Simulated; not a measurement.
Structures of Ga3B: which is lowest?

Plane-wave DFT with scalar-relativistic PAW potentials, cutoff 420 eV, Γ-centred meshes chosen by cell and gap, Gaussian smearing with energies taken to zero width. Every cell was relaxed (cell and atoms) in a run of its own, within the symmetry of its start. Functional: PBE.

Relaxed structures (starts from databases or built by putting these elements on another compound's sites):
A. Fm-3m, 4 atoms in the computed cell, a = 6.329 Å; sites (symmetry × multiplicity) Ga -43m × 8 + m-3m × 4, B m-3m × 4; start: built
B. R-3c, 8 atoms in the computed cell, a = 5.438 Å, c = 14.368 Å; sites (symmetry × multiplicity) Ga .2 × 18, B -3. × 6; start: built
C. I4/mmm, 4 atoms in the computed cell, a = 3.684 Å, c = 9.130 Å; sites (symmetry × multiplicity) Ga -4m2 × 4 + 4/mmm × 2, B 4/mmm × 2; start: built

**Question.** Rank them by energy. Could pressure change the order?

**Answer.**
```tsv
structure	group	E − E(lowest) (meV/atom)	V (Å³/atom)	gap on mesh (eV)
B	R-3c	0.0	15.33	0.00
C	I4/mmm	392	15.49	0.00
A	Fm-3m	433	15.85	0.00
```

B is lowest, 392 meV/atom under C. The lowest is also the densest of these, so pressure wouldn't bring one of the others in at first order. Other structures may lie lower than all of these, and vibrations aren't counted.

Timing: 3 timed runs behind this (PBE cell relaxation; inputs of 4 to 8 atoms) took 19 s to 8.3 min of wall time each, on one thread of Intel Xeon 6975P-C (Granite Rapids) or Intel Xeon Platinum 8259CL (Skylake/Cascade Lake). The hosts were shared, so the times are rough. The program was a development build.
